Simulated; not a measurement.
All cells: G0W0@PBE, plasmon-pole screening, hard PAW set made for 700 eV; response cutoff 200 eV, empty bands to 200 eV, primitive cells on a 4×4×4 mesh, the pole fitted at a frequency of each cell's own, no spin-orbit coupling. Band edges are those of the mesh. The mesh is coarse, the sums aren't at the basis limit and many cells are compressed or hypothetical, so the values aren't those of the ambient crystals.

Problem. Order these cells by the G0W0 gap between the Kohn-Sham band edges, smallest first.
A.
```yaml
crystal:
  lattice:
    - [0.00000, 3.16000, 3.16000]
    - [3.16000, 0.00000, 3.16000]
    - [3.16000, 3.16000, 0.00000]
  atoms:
    - { symbol: Ba, position: [0.00000, 0.00000, 0.00000] }
    - { symbol: S, position: [0.50000, 0.50000, 0.50000] }
```
B.
```yaml
crystal:
  lattice:
    - [3.80000, 0.00000, 0.00000]
    - [0.00000, 3.80000, 0.00000]
    - [0.00000, 0.00000, 3.80000]
  atoms:
    - { symbol: Tl, position: [0.00000, 0.00000, 0.00000] }
    - { symbol: Cl, position: [0.50000, 0.50000, 0.50000] }
```
C.
```
B N
1.0
     0.00000    1.74665    1.74665
     1.74665    0.00000    1.74665
     1.74665    1.74665    0.00000
B N
1 1
Cartesian
  0.0000 0.0000 0.0000
  0.8733 0.8733 0.8733
```

Solution. B (3.12 eV), A (3.42 eV), C (6.15 eV).

Model cells at fixed atoms, which needn't be the relaxed known crystals.
